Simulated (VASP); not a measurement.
BeTe, 8 atoms in the cell. The typed cell holds 8 atoms: a = 7.072 Å, b = 6.840 Å, c = 3.911 Å, α = 88.85°, β = 70.59°, γ = 97.07°. The cell was built by a generator and needn't be a form met in nature.

```yaml
Program: VASP 6.6.1
Task: single point
Functional: PBE
Potentials_or_basis: VASP PAW PBE potentials, release 64 (Be, Te)
Cutoff: 520 eV
k_mesh: 2 × 2 × 4
Occupations: fermi-dirac, width 0.05 eV
Spin: no spin polarisation
Dipole_correction: no
Further_INCAR_settings: ALGO = Normal; EDIFF = 1e-06; NBANDS = 26
```

Potentials or basis: VASP PAW PBE potentials, release 64 (Be, Te).

The run is started by

```console
$ cat potpaw_PBE.64/Be/POTCAR potpaw_PBE.64/Te/POTCAR > POTCAR
$ mpirun -np 1 vasp_std > vasp.out
```

Hardware: 1 thread of AMD EPYC 9R45 96-Core Processor (Zen 5), with other jobs on the host.

Estimate the wall time of this run.

It took 38 s on 1 thread of AMD EPYC 9R45 96-Core Processor (Zen 5) (shared host), peak memory 0.26 GiB. Counts: scf iterations 14, k points 12.
